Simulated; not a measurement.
Theory: DFT PBE, scalar-relativistic, plane waves, PAW. Settings: cutoff 420 eV, Γ-centred meshes spaced at most about 0.3 Å⁻¹, and about 0.25 Å⁻¹ or finer for metals (2π included), Gaussian smearing. No spin polarisation in the final relaxations.

Temperature and zero-point effects are left out.

Two forms of Zn₂SnO were relaxed alike.

A.

```xyz
4
Lattice="-2.6963 2.6963 2.3907 2.6963 -2.6963 2.3907 2.6963 2.6963 -2.3907" Properties=species:S:1:pos:R:3 pbc="T T T"
Zn    0.0000    2.6963    0.0000
Zn    2.6963    0.0000    0.0000
Sn    0.0000    0.0000    0.0000
O     0.0000    0.0000    2.3907
```

B.

```xyz
8
Lattice="4.9102 0.0000 0.0000 0.0000 4.9102 0.0000 0.0000 0.0000 5.7403" Properties=species:S:1:pos:R:3 pbc="T T T"
Zn    2.4551    2.4551    0.0000
Zn    0.0000    0.0000    0.0000
Zn    0.0000    2.4551    0.7438
Zn    2.4551    0.0000    4.9965
Sn    2.4551    2.4551    2.8701
Sn    0.0000    0.0000    2.8701
O     0.0000    2.4551    2.7891
O     2.4551    0.0000    2.9512
```

Question: Which would you expect to be lower, and how large is the difference?

Answer: B is lower, by 271 meV/atom. A has space group I4/mmm (No. 139), 17.4 Å³/atom and no gap on its mesh; B has space group P4/nmm (No. 129), 17.3 Å³/atom and no gap. Counting Sn or Zn atoms around O (for each partner element, those within 1.25 times its shortest distance or 1.15 times the sum of covalent radii, where it is the nearest in units of that sum or under 1.3), A has O 2 and B has O 5. In A, Zn has 2 Zn at 2.39 Å, 2 O at 2.70 Å and 2 Sn at 2.70 Å; around Sn lie 2 O at 2.39 Å and 4 Zn at 2.70 Å; O is surrounded by 2 Sn at 2.39 Å and 4 Zn at 2.70 Å. In B, Zn on a site of symmetry -4m2 has 4 Zn at 2.57 Å and 2 Sn at 2.87 Å; around Sn lie 4 O at 2.46 Å, 2 Zn at 2.87 Å and 4 Zn at 3.25 Å; O is surrounded by 1 Zn at 2.05 Å and 4 Sn at 2.46 Å; 1 more site not described. Both come from invented guesses. A third cell relaxed alike, in Cmmm, lies 25 meV/atom below the lower of the two.

Cells relaxed within their symmetry can be saddle points.

Run times: 3 of the runs behind this (PBE cell relaxation; inputs of 4 to 8 atoms) took 2.8 to 8.7 min of wall time each, on one thread of Intel Xeon at 2.5 GHz (Skylake/Cascade Lake). Launch command: `dft run input.yaml --threads 1 --pin off --max-ram 2560MiB --backend cpu --events-out ev --progress --plain --runs-dir out`. The hosts were shared with other jobs. The program was a development build.
